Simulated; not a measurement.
# Charge transition levels of Mn started on an Al site in wurtzite AlN

Supercell of 96 atoms (a = 9.341 Å, b = 10.787 Å, c = 9.967 Å, α = 90.00°, β = 90.00°, γ = 90.00°), the single k point (¼, ¼, ¼) without its symmetry partners, the program with PAW and plane waves, without spin–orbit coupling. Each charge state was relaxed with PBEsol; other functionals are single points on PBEsol atoms; where several starts ran, each row takes the lowest. The valence top and gap of the host come from its small cell on a dense mesh, with the band extrema sought between the mesh points, lined up by the mean potential. Energies hold the monopole and alignment terms (assumed dielectric constant 8.5) and put the Fermi level at the host's valence top.

PBEsol (host gap 4.09 eV):

| charge | energy less that of q = +4 (eV) | moment (μB) | nearest atoms to the placed atom or the middle of the vacant sites (Å) |
| --- | --- | --- | --- |
| +4 | 0.000 | 0 (no spin) | N 1.73, N 1.73, N 1.73, N 1.73 |
| +3* | -1.333 | 1.0 | N 1.76, N 1.77, N 1.77, N 1.77 |
| +2 | -2.335 | 2.0 | N 1.80, N 1.80, N 1.80, N 1.81 |
| +1 | -1.589 | 3.0 | N 1.86, N 1.87, N 1.87, N 1.89 |
| 0 | -0.285 | 4.0 | N 1.90, N 1.96, N 1.97, N 1.97 |
| −1 | 1.829 | 5.0 | N 2.03, N 2.03, N 2.04, N 2.04 |

(1) Where do the PBEsol transition levels lie? A level (q/q′) is [E(q′) − E(q)]/(q − q′).

HSE06 (host gap 5.54 eV):

```csv
charge,energy less that of q = +1 (eV),moment (μB),nearest atoms to the placed atom or the middle of the vacant sites (Å)
+1,0.000,3.0,"N 1.86, N 1.87, N 1.87, N 1.89"
0,1.299,4.0,"N 1.90, N 1.96, N 1.97, N 1.97"
−1,3.619,5.0,"N 2.03, N 2.03, N 2.04, N 2.04"
```

(2) Where do the HSE06 transition levels lie? A level (q/q′) is [E(q′) − E(q)]/(q − q′).

(3) By HSE06 the formation energies against the elements at the valence top are 1.18 eV (q = +1), 2.47 eV (q = 0), 4.80 eV (q = −1). Which of these states is stable with the Fermi level 4.16 eV above the valence top?

* the charge sits partly or wholly in a band of the host, so this cell can't place a level with this state, and a match or miss with it says little.

A level within a few tenths of an eV of an edge may be shallow, or near the edge only because that functional's gap is too small. A cell of this size at one k point can't place a shallow carrier.

Semilocal functionals tend to spread a hole or an electron that a hybrid traps, and a hybrid on PBEsol atoms lacks the distortion that traps it.

Each state relaxed from few starts and may have missed a lower structure; the structure can change with the charge, also beyond the atoms listed.

By PBEsol the host's top filled band at this k point lies 0.20 eV below the valence top and its lowest empty band 0.77 eV above the conduction edge. A charge in those bands shifts the levels by as much, and the point-charge term doesn't apply to it.

A level outside the gap means that one of its two charge states isn't stable for a Fermi level in the gap, in this cell.

Answers

(1) Among the charges computed, from the valence top: (+4/+3) at -1.33 eV (with a starred state), below the gap; (+3/+2) at -1.00 eV (with a starred state), below the gap; (+2/+1) at 0.75 eV; (+1/0) at 1.30 eV; (0/−1) at 2.11 eV.

(2) Among the charges computed, from the valence top: (+1/0) at 1.30 eV; (0/−1) at 2.32 eV.

(3) E(q) + q·E_F gives 5.34 eV (q = +1), 2.47 eV (q = 0), 0.64 eV (q = −1), so q = −1 (charges beyond the list could lie lower).

On the Al site Mn acts as a deep acceptor and also as a deep donor: both functionals put (+1/0) in the lower part of the gap and (0/−1) near its middle. The moments identify the neutral centre as high-spin Mn³⁺ (d⁴), with Mn⁴⁺ at q = +1 and Mn²⁺ at q = −1. Each added electron thus enters the Mn 3d shell with parallel spin, and exchange favours the half-filled d⁵ configuration. The Mn–N distances grow along the same series, as the ionic charge falls and the later electrons enter t₂-derived orbitals that are antibonding towards N.

Neutral Mn should therefore not supply free holes at ordinary temperatures. With the Fermi level at 4.16 eV it instead captures an electron and becomes Mn²⁺, so it would compensate shallow donors. The agreement on (+1/0) suggests that this level follows the valence edge between functionals, probably through N 2p admixture. The second donor level, (+2/+1), rests on PBEsol alone.

Wall times, where recorded: PBEsol relaxation (6 runs, 96 atoms), 4.9 to 7.9 s each on one NVIDIA GB200 GPU, with 8 threads; PBEsol single point (3 runs), 0.7 to 31 s each on 2 to 7 threads; HSE06 single point (7 runs), 11 s to 5.6 min each on 2 to 8 threads, plus one NVIDIA GB200 or GB300 GPU for 4 of the runs. They ran on 2 to 8 threads of Arm Neoverse V2 (where recorded), plus one NVIDIA GB200 or GB300 GPU for 10 of the runs. This isn't a like-for-like benchmark. Some machines were shared, so the times are rough. The program was a development build.
